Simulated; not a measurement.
Level of theory: DFT PBE, scalar-relativistic, plane waves, PAW. Settings: cutoff 420 eV, Γ-centred meshes spaced at most about 0.3 Å⁻¹ (2π included), Gaussian smearing. No spin polarisation.

These are static total energies at zero pressure.

Task: Order these relaxed structures of InAg4Cl3 by energy, lowest first, with the energy over the lowest of them.
A.

```
CELL_PARAMETERS angstrom
3.00329 1.73395 6.81413
-3.00329 1.73395 6.81413
0.00000 -3.46790 6.81413
ATOMIC_POSITIONS crystal
In 0.91462 0.91462 0.91462
Ag 0.62976 0.09080 0.62976
Ag 0.09080 0.62976 0.62976
Ag 0.62976 0.62976 0.09080
Ag 0.67340 0.67340 0.67340
Cl 0.35761 0.35761 0.35761
Cl 0.55241 0.55241 0.55241
Cl 0.15232 0.15232 0.15232
```

B.

```
CELL_PARAMETERS angstrom
3.71623 2.14556 5.11337
-3.71623 2.14556 5.11337
0.00000 -4.29113 5.11337
ATOMIC_POSITIONS crystal
In 0.19466 0.19466 0.19466
Ag 0.52648 0.52648 0.52648
Ag 0.54783 0.92246 0.54783
Ag 0.54783 0.54783 0.92246
Ag 0.92246 0.54783 0.54783
Cl 0.24783 0.73709 0.24783
Cl 0.24783 0.24783 0.73709
Cl 0.73709 0.24783 0.24783
```

Result: B (0 meV/atom), A (75 meV/atom). Forms: B R3m; A R3m. Counting Cl atoms around Ag and In (those within 1.25 times the shortest such distance or 1.15 times the sum of covalent radii; a plus sign parts nearer from farther groups; the shortest distance is added where it is long for a bond; a slash parts the counts of unlike sites): B has In 3, Ag 2/3; A has In 3+6 from 3.5 Å, Ag 1/2+2. Both come from invented guesses.

Cells relaxed within their symmetry can be saddle points. Some candidate types were left out of the draw beforehand, so a known form may be missing.
